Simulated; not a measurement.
# Formation energy of KHg (NaTl type)

```yaml
crystal:
  lattice:
    - [0.00000, 4.04302, 4.04302]
    - [4.04302, 0.00000, 4.04302]
    - [4.04302, 4.04302, 0.00000]
  atoms:
    - { symbol: K, position: [0.12500, 0.12500, 0.12500] }
    - { symbol: K, position: [0.87500, 0.87500, 0.87500] }
    - { symbol: Hg, position: [0.37500, 0.37500, 0.37500] }
    - { symbol: Hg, position: [0.62500, 0.62500, 0.62500] }
```

The cell comes from a relaxation on PAW files under the same functional, begun from a prototype that needn't be the stable phase.

All numbers are r²SCAN results (scalar-relativistic) from the program, with a Γ-centred 7×7×7 k mesh, Fermi–Dirac smearing of 0.05 eV, no spin polarisation. Methods: LAPW: all electrons, basis error target 0.5 meV/atom; PAW: frozen-core files, cutoff 500 eV.

The elements are taken as Hg alpha-Hg, K bcc, each relaxed on PAW files under the same functional and computed by the same method as the compound; zero-point and thermal terms are left out.

Spin–orbit coupling is left out, which matters for the heavy atoms. The PAW files were made under PBE.

**Question.** What is the formation energy by LAPW, and how far do the other methods lie from it?

**Answer.** -0.169 eV/atom; PAW +0.4 meV/atom. The compound is bound against these elements; other compounds of the system weren't compared.

**Question.** Give the LAPW value for one formula unit in kJ/mol.

**Answer.** -0.169 eV/atom × 2 atoms × 96.485 kJ/(mol·eV) = -32.6 kJ/mol, at zero temperature and without zero-point motion.

**Question.** What Bader charges does the PAW density give?

**Answer.** K1 +0.70 e, Hg3 -0.70 e.

Timing: of two timed runs behind this (inputs of 4 atoms), the shorter needed 38 s of wall time and the longer 52 s, on one thread of Intel Xeon Platinum 8488C (Sapphire Rapids). Launch command: `dft run input.yaml --threads 1 --pin off --max-ram 3072MiB --backend cpu --events-out ev --progress --plain --runs-dir out`. The hosts were shared, and the program was a development build.
